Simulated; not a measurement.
## BeH₂: rattling a relaxed structure

It was reached by relaxing an invented guess, and it needn't be the stable form of this composition.

These are results of an electronic-structure code, DFT PBE, scalar-relativistic, plane waves, PAW, not measurements. Settings: cutoff 420 eV, Γ-centred mesh 6×6×6 on the computed 12-atom cell, Gaussian smearing of 0.02 eV; no spin polarisation.

The cell below (12 atoms, space group I4_122 (No. 98)) is relaxed within its symmetry.

```
CELL_PARAMETERS angstrom
-2.48606 2.48606 4.76623
2.48606 -2.48606 4.76623
2.48606 2.48606 -4.76623
ATOMIC_POSITIONS crystal
Be 0.37500 0.98475 0.10975
Be 0.73475 0.12500 0.10975
Be 0.01525 0.62500 0.89025
Be 0.87500 0.26525 0.89025
H 0.45309 0.95309 0.90618
H 0.29691 0.70309 0.00000
H 0.12245 0.12245 0.00000
H 0.62755 0.12755 0.50000
H 0.87755 0.87755 0.00000
H 0.87245 0.37245 0.50000
H 0.70309 0.29691 0.00000
H 0.04691 0.54691 0.09382
```

For the test it was strained at random (σ = 1.5 % a component), the atoms were moved at random (σ = 0.15 Å), and all was relaxed again on a coarse 4×4×4 mesh (in the run’s order of axes) with 0.10 eV smearing, with no symmetry imposed.

Question: Does it come back?

Answer: It doesn't return. The energy falls by 26 meV/atom on that mesh, the volume changes by -17.7 %, and the end has space group C2 (No. 5) at a loose tolerance. Relaxed again on a 6×6×6 mesh with 0.02 eV smearing, the new structure lies 26 meV/atom below the first (mesh in the axes of the run's cell; the cell below is made exact in the group named). Space group C2 (No. 5), monoclinic, a = 6.478 Å, b = 6.291 Å, c = 5.724 Å, β = 124.4°. Be on its first site is surrounded by 4 H at 1.42–1.47 Å; Be on its second site is surrounded by 4 H at 1.42–1.45 Å; around H on a site of symmetry 1 lie 2 Be at 1.45 Å; around H on a site of symmetry 2 lie 2 Be at 1.46 Å; 3 more sites not described.

```cif
data_structure
_symmetry_space_group_name_H-M 'P 1'
_symmetry_Int_Tables_number 1
_cell_length_a 4.5150
_cell_length_b 4.5150
_cell_length_c 5.7236
_cell_angle_alpha 113.905
_cell_angle_beta 113.905
_cell_angle_gamma 88.316
_cell_volume 96.24
loop_
_atom_site_label
_atom_site_type_symbol
_atom_site_fract_x
_atom_site_fract_y
_atom_site_fract_z
_atom_site_occupancy
Be1 Be 0.10254 0.70825 0.25172 1
Be2 Be 0.01360 0.40224 0.74518 1
Be3 Be 0.29175 0.89746 0.74828 1
Be4 Be 0.59776 0.98640 0.25482 1
H1 H 0.98870 0.40791 0.99191 1
H2 H 0.33149 0.66851 0.50000 1
H3 H 0.79285 0.73668 0.28116 1
H4 H 0.27145 0.96112 0.24193 1
H5 H 0.26332 0.20715 0.71884 1
H6 H 0.03888 0.72855 0.75807 1
H7 H 0.70882 0.29118 0.50000 1
H8 H 0.59209 0.01130 0.00809 1
```

Wall-clock times with 12 atoms in the input, where recorded: PBE single point, 2 s; PBE cell relaxation (3 runs), 16 to 66 s each. They ran on one thread of Arm Neoverse V2. Launch command: `dft run input.yaml --threads 1 --pin off --max-ram 2560MiB --backend cpu --events-out ev --progress --plain --runs-dir out`. Each time covers all that its run computed. The hosts were shared, so the times are rough. The program was a development build.
